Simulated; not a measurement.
This is a band-structure calculation with a PAW code on Y2Lu4O9 on the sites of the B-type structure (relaxed group C2/m); the level of theory is PBE. The cell was relaxed beforehand with r2SCAN.

input.yaml:
```yaml
crystal:
  lattice:
    - [6.9454373139, -1.7069785247, -0.023681744]
    - [6.9454373139, 1.7069785247, -0.023681744]
    - [-1.5414245824, 0.0, 8.3294415928]
  atoms:
    - { symbol: "Y", position: [0.6351788042, 0.6351788042, 0.486109661] }
    - { symbol: "Y", position: [0.3648211958, 0.3648211958, 0.513890339] }
    - { symbol: Lu, position: [0.031696174, 0.031696174, 0.81706335] }
    - { symbol: Lu, position: [0.6913942386, 0.6913942386, 0.1353576358] }
    - { symbol: Lu, position: [0.3086057614, 0.3086057614, 0.8646423642] }
    - { symbol: Lu, position: [0.968303826, 0.968303826, 0.18293665] }
    - { symbol: O, position: [0.1265588714, 0.1265588714, 0.276784331] }
    - { symbol: O, position: [0.8255011908, 0.8255011908, 0.0324110238] }
    - { symbol: O, position: [0.7900800082, 0.7900800082, 0.3746955424] }
    - { symbol: O, position: [0.4694963663, 0.4694963663, 0.3391464911] }
    - { symbol: O, position: [0.5305036337, 0.5305036337, 0.6608535089] }
    - { symbol: O, position: [0.5, 0.5, 0.0] }
    - { symbol: O, position: [0.1744988092, 0.1744988092, 0.9675889762] }
    - { symbol: O, position: [0.2099199918, 0.2099199918, 0.6253044576] }
    - { symbol: O, position: [0.8734411286, 0.8734411286, 0.723215669] }
kpoints:
  mp_grid: { grid: [8, 8, 4] }
  band_path:
    path:
      - [[0.0, 0.0, 0.0], [-0.265637564714, 0.265637564714, 1.387728979253e-17]]
      - [[-0.734362435286, -0.265637564714, -6.644140569258e-18], [-0.5, -0.5, -2.504153254975e-17], [0.0, 0.0, 0.0], [-0.5, -0.5, 0.5], [-0.7391146310856, -0.2608853689144, 0.5]]
      - [[-0.2608853689144, 0.2608853689144, 0.5], [1.240888702431e-19, -1.129961554217e-20, 0.5], [0.0, 0.0, 0.0]]
      - [[-0.5, -1.029793071082e-17, 0.5], [0.0, 0.0, 0.0], [-0.5, 2.775328862561e-18, 5.512803830548e-18]]
    npoints: 10
hamiltonian:
  xc: pbe
scf:
  occupations: { method: fermi_dirac, width: 0.02 }
  n_extra_bands: 7
output:
  forces: true
  stress: true
  eigenvalues: true
  write_density: true
  write_potential: true
  elf: true
  volumetric_format: npy
```

Wall time 80 s on 1 × NVIDIA H100 80GB HBM3 with 2 threads of AMD EPYC 7R13 Processor (Zen 3), with other jobs on the host; peak host memory 1.6 GiB.

Problem. Predict the output.

Solution. What the program printed (shortened):
```
scf.n_extra_bands = 7 over 88 filled bands (N_el = 176.0): the run solves 95 bands
Functional definition: PBE
Crystal: 15 atoms, lattice volume = 197.378 Å³
Basis set: ecut = 420 eV, 3861 PW (Γ), FFT grids on a1−a2, a2, a3
Symmetry: 4 space group operations
Space group: C2/m (ITA 12)
k-points: 78 of 256
preconditioner: auto → Resta (q_TF=auto, 2.677 Å⁻¹)  ε∞=7.2  [insulator: Δε(μ)=3.816 eV  σ=0.020 eV  ℏωp=33.8 eV]
SCF 1 converged in 10 iterations: F = -71764.071813 eV  dr2 = 6.50e-8
SCF converged after 10 iterations
Free energy (F): -71764.071813 eV
Fermi energy:    13.778492 eV
--- Per-component energies (eV) ---
  E_band       = 187.311312
  E_kinetic    = 3884.555855
  E_local      = -32620.653157
  E_nonlocal   = 2837.602899
  E_hartree    = 13701.976005
  E_xc         = -1899.875852
  E_vxc        = -2300.523232
  E_paw        = -36570.879696
  E_vpaw       = 982.342772
  E_ewald      = -21096.820019
--- Forces (eV/Å), atoms counted from 1 ---
  atom   1  Y     -0.01917      0.00000      0.02500
  atom   2  Y       0.01917      0.00000    -0.02500
  atom   3  Lu      0.00237      0.00000    -0.00641
  atom   4  Lu    -0.03340      0.00000      0.01932
  atom   5  Lu      0.03340      0.00000    -0.01932
  atom   6  Lu    -0.00237      0.00000      0.00641
  atom   7  O       0.05110      0.00000      0.08285
  atom   8  O     -0.01999      0.00000      0.01787
  atom   9  O       0.05006      0.00000      0.05084
  atom  10  O     -0.03381      0.00000      0.11486
  atom  11  O       0.03381      0.00000    -0.11486
  atom  12  O       0.00000      0.00000      0.00000
  atom  13  O       0.01999      0.00000    -0.01787
  atom  14  O     -0.05006      0.00000    -0.05084
  atom  15  O     -0.05110      0.00000    -0.08285
--- Stress (GPa, compression-positive) ---
        3.656388       0.000000       0.009882
        0.000000       3.748760       0.000000
        0.009881       0.000000       3.772290
  P = ⅓ Tr σ = 3.7258 GPa (37.258 kbar)
```
Iteration counts and the last digits belong to this one run.

Levels along the path, in eV from the valence top (v1 is the last filled band, c1 the first empty one):
```csv
point,distance (1/Å),v2,v1,c1,c2
Γ,0.00,-0.06,0.00,3.99,4.64
·,0.49,-0.40,-0.24,4.60,4.81
C,0.98,-0.35,-0.18,4.87,5.12
C₂,0.98,-0.35,-0.18,4.87,5.12
·,1.32,-0.14,-0.11,4.32,5.42
·,1.75,-0.21,-0.11,3.89,4.94
Y₂,1.84,-0.22,-0.12,3.85,4.91
·,2.02,-0.23,-0.06,3.94,4.72
·,2.25,-0.06,-0.01,3.99,4.63
Γ,2.30,-0.06,0.00,3.99,4.64
·,2.52,-0.16,-0.06,4.07,4.60
·,2.79,-0.15,-0.13,4.15,4.68
M₂,2.84,-0.15,-0.14,4.16,4.68
·,3.19,-0.20,-0.16,4.28,5.16
·,3.63,-0.27,-0.26,4.82,5.27
D,3.72,-0.32,-0.31,4.91,5.21
D₂,3.72,-0.32,-0.31,4.91,5.21
·,4.01,-0.44,-0.42,4.96,5.00
·,4.49,-0.16,-0.11,4.68,4.71
A,4.68,-0.14,-0.05,4.56,4.68
·,4.79,-0.13,-0.04,4.38,4.67
·,4.98,-0.08,0.00,4.03,4.64
Γ,5.06,-0.06,0.00,3.99,4.64
L₂,5.06,-0.30,-0.26,4.90,5.26
·,5.26,-0.33,-0.27,4.80,5.19
·,5.76,-0.20,-0.13,4.52,4.69
Γ,6.06,-0.06,0.00,3.99,4.64
·,6.25,-0.10,-0.05,4.27,4.66
·,6.73,-0.36,-0.32,4.57,5.00
V₂,7.01,-0.31,-0.30,4.93,5.04
```

Planar averages along the third cell vector, from rho_z.tsv and v_z.tsv (valence density with its augmentation; electrostatic potential energy of an electron, of which only differences have a meaning):
```tsv
z (Å)	ρ (e/Å³)	v_es (eV)
0.00	0.816	7.60
0.42	0.674	7.84
0.71	0.798	6.35
1.13	1.748	1.79
1.41	1.948	0.85
1.84	1.095	4.44
2.12	0.648	7.77
2.54	0.610	10.02
2.96	0.677	9.64
3.25	0.606	8.89
3.67	0.528	5.88
3.95	0.610	3.23
4.38	0.641	2.26
4.66	0.566	4.49
5.08	0.551	8.19
5.36	0.657	9.41
5.79	0.642	9.89
6.21	0.586	8.94
6.49	0.810	6.13
6.92	1.774	1.62
7.20	1.939	0.91
7.62	1.062	4.88
7.91	0.678	7.34
8.33	0.791	7.69
```

The PBE gap is indirect, 3.85 eV (Γ to Y₂), below the direct gap of 3.98 eV at Y₂–Γ (0.10 of the way from Y₂). The gap is the least over the mesh and the extra points. The mean pressure at these positions is +3.73 GPa, compression counted positive. The largest force is 0.12 eV/Å.

No spin polarisation. The prototype was imposed, so other structures may be more stable.

The runs are scalar-relativistic, without spin-orbit coupling.
